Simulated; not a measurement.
# A plane-wave run on SrZrO3

input.yaml

```yaml
crystal:
  lattice:
    - [3.886533, 0.0, 0.0]
    - [0.0, 3.886533, 0.0]
    - [0.0, 0.0, 3.886533]
  atoms:
    - { symbol: Sr, position: [0.5, 0.5, 0.5] }
    - { symbol: Zr, position: [0.0, 0.0, 0.0] }
    - { symbol: O, position: [0.5, 0.0, 0.0] }
    - { symbol: O, position: [0.0, 0.5, 0.0] }
    - { symbol: O, position: [0.0, 0.0, 0.5] }
  symmetry: { tolerance: 0.0003 }
kpoints:
  mp_grid: { grid: [7, 7, 7], shift: [0, 0, 0] }
  band_path:
    path:
      - [0.0, 0.0, 0.0]
      - [0.0, 0.5, 0.0]
      - [0.5, 0.5, 0.0]
      - [0.0, 0.0, 0.0]
      - [0.5, 0.5, 0.5]
      - [0.0, 0.5, 0.0]
      - [0.5, 0.5, 0.5]
      - [0.5, 0.5, 0.0]
    npoints: 8
magnetization:
  spin_polarized: false
scf:
  occupations: { method: fermi_dirac, width: 0.0444 }
  lower_state_search: "off"
  max_iter: 200
hamiltonian:
  pseudopotentials: { kind: paw }
  xc: pbe
basis:
  ecutwfc: 420
  fft_grid_basis: typed
output:
  forces: true
  stress: true
  eigenvalues: true
  bader: true
  populations: true
  elf: true
  write_potential: true
  volumetric_format: npy
  dos:
    e_range: [-12, 8]
    de: 0.05
    projected: { site_lists: { O: [O], Sr: [Sr], Zr: [Zr] } }
checkpoint:
  read: saved_state
```

The saved state is an earlier solution for the same cell, perhaps on another mesh. 

Parts of the output:

```
Pseudopotentials: kind: paw
Pseudopotential: Sr, paw, valence charge 10, recommended cutoff 420 eV (normal), Sr.paw
Pseudopotential: Zr, paw, valence charge 12, recommended cutoff 420 eV (normal), Zr.paw
Pseudopotential: O, paw, valence charge 6, recommended cutoff 420 eV (normal), O.paw
Functional definition: PBE
  exchange = pbe_x(kappa = kappa, mu = beta*pi^2/3)
  correlation = pbe_c(beta = beta)
Crystal: 5 atoms, lattice volume = 58.707 Å³
Basis set: ecut = 420 eV, 1189 PW (Γ), exchange–correlation on 54×54×54 points (8 copies of the dense FFT grid, shifted against one another)
Bands: 25, of which v1, the nominal top of the filled ones, is band 20 counted from 1 (19 counted from 0)
Symmetry: 48 space group operations
Space group: Pm-3m (ITA 221), of the structure as read, at distance tolerance 1.2e-3 Å
k-points: 20 of 343
Initial density: read from a saved state, or passed on in memory by an earlier SCF of this step, an earlier step, the calling program or the single point that the run made first
Functional: x = pbe(κ = 0.804, μ = 0.2195), c = pbe(β = 0.0667)
SCF iter   1: F=—  Δρ=5.00e-4  dr2=2.31e-5
SCF iter   2: F=—  Δρ=2.55e-4  dr2=5.78e-6
SCF iter   3: F=—  Δρ=4.76e-5  dr2=5.04e-7
SCF iter   4: F=-9437.3124 eV  Δρ=1.27e-5  dr2=7.62e-8
Free energy (F): -9437.3124 eV
Harris-Foulkes:  -9437.3124 eV  (|F-HF|=7.95e-8)
Internal energy: -9437.3124 eV  (E = F + TS)
E sigma→0 (E₀):  -9437.3124 eV
Fermi energy:    13.7319 eV
--- Stress (GPa, compression-positive) ---
       51.2939       0.0000       0.0000
        0.0000      51.2939       0.0000
        0.0000       0.0000      51.2939
  P = ⅓ Tr σ = 51.2939 GPa (512.939 kbar)
--- Bader charges: 5 sites ---
  site symbol  charge [e]  shift [e]
     0     Sr      1.5599     0.0000
     1     Zr      2.5452     0.0054
     2      O     -1.3684     0.0018
     3      O     -1.3684     0.0018
     4      O     -1.3684     0.0018
```

Absolute energies hang on the potentials; compare differences alone.

Origin: a known structure type with other elements, at an estimated volume, so it need not be a known compound. Caveats: atoms or cell far from equilibrium.

Time and hardware: the run behind this (5 atoms in its input) needed 37 s (wall time) on one thread (processor not recorded). The program was a development build.
